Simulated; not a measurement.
Calculated Nb-93 nuclear quadrupole resonance for LiNbO3 at a changed volume

Cell: a COD entry, relaxed with PBE at fixed cell and then changed (volume scaled by 0.98, ions relaxed).

Space group R3c:H (No. 161); a = 5.1156, c = 13.7723 Å, γ = 120.00°.

```csv
site,Wyckoff,site symmetry,x,y,z
Li,6a,3.,0.0000,0.0000,0.7224
Nb,6a,3.,0.0000,0.0000,0.0046
O,18b,1,0.6782,0.7076,0.6079
```

One atom of each set is listed; the run and its k-mesh use a cell of 10 atoms with edges of 5.46, 5.46, 5.46 Å.

All values are calculated (DFT, PBE, plane waves and PAW, scalar-relativistic, 420 eV cutoff, Γ-centred 7×7×7 k-points, Fermi–Dirac smearing 0.02 eV), not measured.

Nb-93: I = 9/2, Q = -320.0 mb (year-2017 value). Static lattice, zero field.

(1) The simulated lines lie at 1.17, 2.34, 3.51, 4.69 MHz. What are |C_Q|, η and |V_zz| at Nb?

Answers

(1) For I = 9/2 and η = 0 the lines are |C_Q|/24 times 1, 2, 3 and 4; η shifts the lowest up most. Here |C_Q| = 28.1 MHz, η = 0.00 and |V_zz| = 3.63 × 10²¹ V/m². The calculation gives V_zz positive; the lines don't show the sign. The site has 6 O at 1.88–2.12 Å.

An axis of threefold or higher order runs through Nb, so V_zz lies along it and η is zero.

Without spin–orbit coupling (the program notes it for Nb) the gradients can shift by some per cent, and by up to a factor of two, as the program warns. At this changed cell the PBE pressure is 5 GPa.

The relaxation (5 steps) took 24 s of wall time (84 s of CPU time) and 0.64 GiB at its peak, on 4 threads of Intel Xeon Platinum 8259CL CPU @ 2.50GHz (Skylake/Cascade Lake) (x86_64; 16 cores open to the job, memory cap 8.0 GiB, no GPU), a shared host with a load of 0.6 a core.
